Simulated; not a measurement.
All numbers below come from DFT PBE, scalar-relativistic, plane waves, PAW. All cells share a 420 eV cutoff and Γ-centred k meshes spaced at most about 0.3 Å⁻¹ (about 0.25 or finer for metals, 2π included). Spin is collinear in cells that carry moments; the others ran without spin or lost their moments.

Temperature and zero-point effects are left out.

Question: Which of these relaxed structures of Zr2Br is the lowest in energy?
A. (parallel moments up to 0.4 μB) Space group P6/mmm (No. 191), hexagonal, a = 5.097 Å, c = 3.129 Å. Zr has 3 Zr at 2.94 Å, 2 Zr at 3.13 Å and 6 Br at 3.33 Å; Br has 2 Br at 3.13 Å and 12 Zr at 3.33 Å.
B. (no moments) Space group P4/mmm (No. 123), tetragonal, a = 3.255 Å, c = 6.405 Å. Zr has 1 Zr at 2.86 Å, 4 Br at 2.90 Å, 4 Zr at 3.26 Å and 1 Zr at 3.54 Å; Br has 8 Zr at 2.90 Å and 4 Br at 3.26 Å.
C. (no moments) Space group Fm-3m (No. 225), cubic, a = 6.496 Å. Zr has 4 Br at 2.81 Å and 6 Zr at 3.25 Å; Br has 8 Zr at 2.81 Å.

Answer: B. The next of these, C, lies 35 meV/atom higher. Forms: B P4/mmm; C anti-fluorite type, Fm-3m; A P6/mmm. Counting Br atoms around Zr (those within 1.25 times the shortest such distance or 1.15 times the sum of covalent radii): B has Zr 4; C has Zr 4; A has Zr 6. All come from invented guesses. The lowest form computed isn't among them: it has space group P-4m2 (No. 115), 24.8 Å³/atom and lies 0.65 eV/atom below the best shown. Even the lowest of the cells shown lies +0.25 eV/atom against the elements.

In P4/mmm, Fm-3m an odd number of electrons in the primitive cell allows no gap without spin; a larger cell or a magnetic state could open one. A magnetic state wasn't ruled out in cells without spin, among them P4/mmm, Fm-3m. The magnetic state reached may not be the lowest. Cells relaxed within their symmetry can be saddle points. Some types were kept out of the candidates beforehand, so the set may lack a known form.
